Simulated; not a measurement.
**GdSe (rocksalt): exact exchange against the cheap answer**

The task here is to estimate one member of a computed series from the others.

Method: DFT at several levels, plane waves, PAW.

5 further runs of the same task are left out: 3 for a known fault of the program, 1 that didn't finish, 1 set aside as unsound or not needed.

**The system as given**

Symmetry: Fm-3m, No. 225, cubic system. The conventional cell has a = 5.771 Å, b = 5.771 Å, c = 5.771 Å, α = 90.00°, β = 90.00°, γ = 90.00°. Gd (site symmetry m-3m) has 6 Se at 2.89 Å as nearest neighbours. Around Se (site symmetry m-3m) lie 6 Gd at 2.89 Å.

Coordinates:

```cif
data_structure
_symmetry_space_group_name_H-M 'Fm-3m'
_symmetry_Int_Tables_number 225
_cell_length_a 5.7710
_cell_length_b 5.7710
_cell_length_c 5.7710
_cell_angle_alpha 90.000
_cell_angle_beta 90.000
_cell_angle_gamma 90.000
_cell_volume 192.20
loop_
_atom_site_label
_atom_site_type_symbol
_atom_site_symmetry_multiplicity
_atom_site_Wyckoff_symbol
_atom_site_fract_x
_atom_site_fract_y
_atom_site_fract_z
_atom_site_occupancy
Gd1 Gd 4 b 0.50000 0.00000 0.00000 1
Se1 Se 4 a 0.00000 0.00000 0.00000 1
```

An earlier run on this cell at PBE+U (U_eff = 6 eV on Gd 4f) gave 3.14 GPa at 24.025 Å³/atom (8×8×8 mesh), metallic, moments in the atoms' spheres Gd 7.09 μB. The cell is compressed at this level.

The cell stays fixed from here on.

Levels to run, all on a 6×6×6 mesh: PBE with U = 6 eV on Gd 4f; PBE; HSE06 form (fraction 0.35); r²SCAN0; HSE06 + D3(BJ). Hardware: 4 threads of Arm Neoverse V1, shared host.

Set-up of the first run:

File input.yaml:

```yaml
crystal:
  lattice:
    - [0.0, 2.8855003553, 2.8855003553]
    - [2.8855003553, 0.0, 2.8855003553]
    - [2.8855003553, 2.8855003553, 0.0]
  atoms:
    - { symbol: Gd, position: [0.5, 0.5, 0.5], spin: 7.8 }
    - { symbol: Se, position: [0.0, 0.0, 0.0] }
basis:
  ecutwfc: 420
  ecutrho_ratio: 4
kpoints:
  mp_grid: { grid: [6, 6, 6] }
hamiltonian:
  xc: pbe
  hubbard: { sites: [{ species: Gd, l: f, u_eff: 6.0 }] }
scf:
  occupations: { method: gaussian, width: 0.05 }
  lower_state_search: "off"
output:
  forces: true
  stress: true
  eigenvalues: true
  populations: true
  hubbard: { sites: [{ species: Gd, l: f }] }
  write_density: true
  write_potential: true
  elf: true
  volumetric_format: npy
magnetization:
  spin_polarized: true
checkpoint:
  read: start.run
  write: ck
  compress: false
  write_wavefunctions: false
  write_every: 100000
```

start.run is the folder with the converged state of an earlier run on this cell.

Run with:

```bash
dft run input.yaml --threads 4 --pin off --max-ram 6144MiB --backend cpu --events-out ev --progress --plain --runs-dir out
```

Steps of the session up to this table: PBE with U = 6 eV on Gd 4f; PBE; HSE06 form (fraction 0.35); r²SCAN0; HSE06 + D3(BJ).

One of the session's tables, all rows but one given; the rest of the session is left out.

It belongs to the step «The sweep». 

| level | largest spin moment (μB) |
| --- | --- |
| PBE with U = 6 eV on Gd 4f | ? |
| PBE | 6.79 |
| HSE06 form (fraction 0.35) | 7.05 |
| r²SCAN0 | 7.06 |
| HSE06 + D3(BJ) | 7.04 |

Q: Estimate the row for PBE with U = 6 eV on Gd 4f from the others.

The run gave: largest spin moment (μB): 7.03. In the column «largest spin moment (μB)» it lies between PBE (6.79) and HSE06 + D3(BJ) (7.04).

To keep in mind: «metal» means no gap on the mesh; bands that overlap can still move apart without opening one. Gaps are over this coarse mesh alone, and total energies of different levels can't be compared. The program warned that the SCF threshold is loose for the stress of this hybrid run. For a metal under a hybrid functional this mesh is coarse. Warnings in the runs' records: filled band counts differ across k points, stress scf threshold loose, stability check not made, stress exchange threshold loose.

Cost: 6 timed runs behind this (inputs of 2 atoms) took 1.6 to 63 s of wall time each (median 22 s), on 4 threads of Arm Neoverse V1. Of these: PBE+U single point (2 runs), 1.6 to 2.1 s each; PBE single point, 1.9 s; r2SCAN0 single point, 63 s. Each time covers all that its run computed. The machines were shared, so the times are rough. The program was a development build.
